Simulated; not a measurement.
Theory: DFT PBE, scalar-relativistic, plane waves, PAW. All cells share a 420 eV cutoff and Γ-centred k meshes spaced at most about 0.3 Å⁻¹ (about 0.25 or finer for metals, 2π included). Spin is collinear in cells that carry moments; the others ran without spin or lost their moments.

Temperature and zero-point effects are left out.

Two forms of Cr₄GeS₂ were relaxed alike.

A. (no moments)

```
CELL_PARAMETERS angstrom
3.29898 0.00000 0.00000
0.00000 3.29898 0.00000
0.00000 0.00000 8.94405
ATOMIC_POSITIONS crystal
Cr 0.50000 0.00000 0.00000
Cr 0.00000 0.50000 0.00000
Cr 0.50000 0.50000 0.24180
Cr 0.50000 0.50000 0.75820
Ge 0.00000 0.00000 0.50000
S 0.00000 0.00000 0.80565
S 0.00000 0.00000 0.19435
```

B. (opposed, unequal moments (Cr +3.1, Cr -0.9 μB) on the magnetic atoms, averaged by element; signs in the order of the file + + 0 − − 0 0)

```
CELL_PARAMETERS angstrom
3.55051 0.00000 0.00000
0.00000 3.55051 0.00000
0.00000 0.00000 8.34764
ATOMIC_POSITIONS crystal
Cr 0.50000 0.50000 0.25617
Cr 0.50000 0.50000 0.74383
Ge 0.00000 0.00000 0.50000
Cr 0.50000 0.00000 0.00000
Cr 0.00000 0.50000 0.00000
S 0.00000 0.00000 0.81341
S 0.00000 0.00000 0.18659
```

**Question.** Which magnetic state is lower, and by how much?

**Answer.** B is lower, by 100 meV/atom. The two are one arrangement of atoms in two magnetic states, so this is the energy between those states, with the strain that each brings. A has space group P4/mmm (No. 123), 13.9 Å³/atom and no gap on its mesh; B has space group P4/mmm (No. 123), 15.0 Å³/atom and no gap. The lower one is the more open, so pressure narrows the difference. Even the lower one lies +0.19 eV/atom against the reference forms of the elements (uncorrected), so neither is stable at this level. Both come from invented guesses. The lowest form computed isn't among them: it has space group Amm2 (No. 38), 14.6 Å³/atom and lies 170 meV/atom below the best shown.

No Hubbard U is applied to the 3d shell of Cr. Another magnetic order may lie lower.
